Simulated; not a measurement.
PbF4: single point, PBE0-type hybrid with an exact-exchange fraction taken as 1/ε∞ (computed with an electronic-structure code, plane waves, PAW)

```cif
data_structure
_symmetry_space_group_name_H-M 'I4/mmm'
_symmetry_Int_Tables_number 139
_cell_length_a 4.3161
_cell_length_b 4.3161
_cell_length_c 7.7748
_cell_angle_alpha 90.000
_cell_angle_beta 90.000
_cell_angle_gamma 90.000
_cell_volume 144.84
loop_
_atom_site_label
_atom_site_type_symbol
_atom_site_symmetry_multiplicity
_atom_site_Wyckoff_symbol
_atom_site_fract_x
_atom_site_fract_y
_atom_site_fract_z
_atom_site_occupancy
Pb1 Pb 2 a 0.00000 0.00000 0.00000 1
F1 F 4 c 0.00000 0.50000 0.00000 1
F2 F 4 e 0.00000 0.00000 0.25597 1
```

Command:

```bash
dft run input.yaml --threads 4 --pin off --max-ram 8192MiB --backend cpu --events-out ev --progress --plain --runs-dir out
```

Input file:

```yaml
crystal:
  lattice:
    - [-2.1580731776, 2.1580731776, 3.8873818242]
    - [2.1580731776, -2.1580731776, 3.8873818242]
    - [2.1580731776, 2.1580731776, -3.8873818242]
  atoms:
    - { symbol: Pb, position: [0.0, 0.0, 0.0] }
    - { symbol: F, position: [0.5, 0.0, 0.5] }
    - { symbol: F, position: [0.0, 0.5, 0.5] }
    - { symbol: F, position: [0.2559686293, 0.2559686293, 0.0] }
    - { symbol: F, position: [0.7440313707, 0.7440313707, 0.0] }
  host: atoms
basis:
  ecutwfc: 420
  ecutrho_ratio: 4
kpoints:
  mp_grid: { grid: [4, 4, 4] }
hamiltonian:
  xc:
    exchange: pbe
    correlation: pbe
    exx: { coeff: inverse_dielectric }
scf:
  occupations: { method: gaussian, width: 0.05 }
  n_extra_bands: 13
output:
  forces: true
  stress: true
  eigenvalues: true
  populations: true
  dos: { projected: true, de: 0.02 }
  write_density: true
  write_potential: true
  elf: true
  volumetric_format: npy
```

Output (shortened):

```
scf.n_extra_bands = 13 over 21 filled bands (N_el = 42.0): the run solves 34 bands
the fraction of exact exchange is that of a crystal of Pb1F4
Engine: dft, aarch64-unknown-linux-gnu
  a weight of exact exchange comes from the crystal, and the text's number only plans the run
Solving k-mesh 4×4×4 for the fraction of exact exchange
Crystal: 5 atoms, lattice volume = 72.418 Å³
Basis set: ecut = 420 eV, 1413 PW (Γ), exchange–correlation on 72×72×72 points (8 copies of the dense FFT grid, shifted against one another)
Bands: 34, of which v1, the nominal top of the filled ones, is band 21 counted from 1 (20 counted from 0)
Symmetry: 16 space group operations
Space group: I4/mmm (ITA 139), of the structure as read, at distance tolerance 4.2e-5 Å
k-points: 13 of 64
Initial wavefunctions: pseudopotential atomic-orbital guess
[…]
  Residual-converged pass: ⟨swp⟩=3.7  Hψ=994  notcnv=0  max |occ|·‖R‖ = 5.4e-7 eV (tolerance 5.7e-7 eV)  dr2=1.93e-9  dr2_onsite=3.31e-10  max |Δocc| = 0.0e0
hybrid outer 3: dexx = +3.522e-9 eV, tail = 4.70e-9 eV, Δε = 2.13e-4 eV (about 6.06e-5 eV left of the loop's levels), ΔF = 2.21e-4 eV/Å (tail 5.09e-4)
hybrid SCF converged: 3 outer / 14 inner (+4 warm-up), last move |dexx| = 3.52e-9 eV, tail = 4.70e-9 eV
Stability not checked: this state was not tested for a lower state beside it, because the functional holds exact exchange (a hybrid, or Hartree-Fock), whose exchange loop this test does not read (fock_operator; see scf.lower_state_search)
Free energy (F): -15137.897624 eV
Frozen-core exchange: fock
Harris-Foulkes:  -15137.897624 eV  (|F-HF|=9.48e-10)
Internal energy: -15137.897624 eV  (E = F + TS)
E sigma→0 (E₀):  -15137.897624 eV
Fermi energy:    1.927623 eV
--- Forces (eV/Å), atoms counted from 1 ---
  atom   1  Pb    -0.00000000     0.00000000    -0.00000000
  atom   2  F      0.00000000     0.00000000    -0.00000000
  atom   3  F      0.00000000     0.00000000    -0.00000000
  atom   4  F      0.00000000     0.00000000    -1.04087849
  atom   5  F      0.00000000     0.00000000     1.04087849
--- Stress (GPa, compression-positive) ---
       -2.850987       0.000000      -0.000000
        0.000000      -2.850987       0.000000
        0.000000       0.000000      -6.551943
  P = ⅓ Tr σ = -4.0846 GPa (-40.846 kbar)
--- Löwdin populations: 5 sites ---
  site symbol       q [e]
     0     Pb     11.8620
     1      F      7.5101
     2      F      7.5101
     3      F      7.4621
     4      F      7.4621
  spilling = 0.004607 (of n_electrons = 42.000000)
```

In short: gap on the mesh 5.09 eV; pressure -4.1 GPa; exact-exchange fraction 0.321; diagonal stress -2.9, -2.9, -6.6 GPa.

Time: 36 s on 4 threads of Arm Neoverse V1, on a shared host, peak memory 1.1 GiB.

Caveats: spin–orbit coupling is left out; stress loosely converged; the atoms feel forces of over 1 eV/Å; the cell was built on a prototype listed for this compound, which may not be its ambient form.
